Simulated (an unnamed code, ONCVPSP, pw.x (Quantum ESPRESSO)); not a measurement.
**B: does the ONCV potential hold in the solid?**

boron, optimised norm-conserving Vanderbilt (ONCV), made with ONCVPSP 4.0.1.1 (patched build) (PBEsol, scalar-relativistic). Core [He], reference 2s2 2p0.5 (charge +0.5). Waves: 2s: rc 1.40 bohr, ncon 4, nbas 9, qcut 5.6 1/bohr, 2 projectors, debl 2.6 Ha; 2p: rc 2.10 bohr, ncon 3, nbas 6, qcut 7.4 1/bohr, 1 projector; d scattering state at 0.12 Ha: rc 1.95 bohr, ncon 3, nbas 7, qcut 4.2 1/bohr, 2 projectors, debl 2.7 Ha. Local part: polynomial inside 1.20 bohr (lpopt 1, dvloc0 4 Ha). Core correction: Teter function, parameters optimised by the program.

Crystal test: fcc B in pw.x 7.5, no spin, 18³ k-points, Fermi–Dirac smearing 0.01 Ry, cutoffs 50/200 Ry. The lattice is a test structure that the element need not adopt, and mesh and smearing are coarse.

pw.x input:

```
&control
  calculation='scf', prefix='x', pseudo_dir='./', outdir='./tmp', tstress=.true., disk_io='none'
/
&system
  ibrav=0, nat=1, ntyp=1, ecutwfc=50, ecutrho=200, nbnd=8,
  occupations='smearing', smearing='fd', degauss=0.01
/
&electrons
  conv_thr=1e-09, mixing_beta=0.4, electron_maxstep=70
/
ATOMIC_SPECIES
B 1.0 B.UPF
CELL_PARAMETERS angstrom
  0.00000000 1.42898750 1.42898750
  1.42898750 0.00000000 1.42898750
  1.42898750 1.42898750 0.00000000
ATOMIC_POSITIONS crystal
B 0.0000 0.0000 0.0000
K_POINTS automatic
18 18 18 0 0 0
```

```bash
pw.x < B.scf.in > B.scf.out
```

Question: How does the run end?

Answer: It converges; the pressure is -3.54 GPa against -0.51 GPa from all-electron LAPW. The largest radius (2.10 bohr) exceeds half the bond length (1.91 bohr), so the spheres overlap, which is one possible source of error among others. The log shows:

```
     using ibrav=0 with symmetry is DISCOURAGED, use correct ibrav instead
     lattice parameter (alat)  =       3.8189  a.u.
     unit-cell volume          =      39.3833 (a.u.)^3
     number of electrons       =         3.00
     number of Kohn-Sham states=            8
     kinetic-energy cutoff     =      50.0000  Ry
     charge density cutoff     =     200.0000  Ry
     scf convergence threshold =      1.0E-09
     Exchange-correlation= PBESOL
     number of k points=   195  Fermi-Dirac smearing, width (Ry)=  0.0100
     iteration #  1     ecut=    50.00 Ry     beta= 0.40
     total energy              =      -7.21718621 Ry
     estimated scf accuracy    <       0.00177299 Ry
     iteration #  2     ecut=    50.00 Ry     beta= 0.40
     total energy              =      -7.21709253 Ry
     estimated scf accuracy    <       0.00060139 Ry
     iteration #  3     ecut=    50.00 Ry     beta= 0.40
     total energy              =      -7.21710578 Ry
     estimated scf accuracy    <       0.00000097 Ry
     iteration #  4     ecut=    50.00 Ry     beta= 0.40
     total energy              =      -7.21710595 Ry
     estimated scf accuracy    <          6.4E-09 Ry
     iteration #  5     ecut=    50.00 Ry     beta= 0.40
     total energy              =      -7.21710596 Ry
     estimated scf accuracy    <          1.0E-09 Ry
     iteration #  6     ecut=    50.00 Ry     beta= 0.40
     the Fermi energy is    14.5600 ev
!    total energy              =      -7.21710596 Ry
     estimated scf accuracy    <          6.3E-12 Ry
     smearing contrib. (-TS)   =      -0.00098501 Ry
     The total energy is F=E-TS. E is the sum of the following terms:
     one-electron contribution =       4.40533851 Ry
     hartree contribution      =       0.01781409 Ry
     xc contribution           =      -3.99895450 Ry
     ewald contribution        =      -7.64031905 Ry
     convergence has been achieved in   6 iterations
          total   stress  (Ry/bohr**3)                   (kbar)     P=      -35.39
     Message from routine punch:
     Nothing written, as per user request (disk_io='none')
```

Run time: one of the runs behind this, made with ONCVPSP, needed 7.2 s of wall time on one thread of Arm Neoverse N1. Launch command: `oncvpsp.x < B.dat > B.out`. The host was shared with other jobs, which can slow a run.
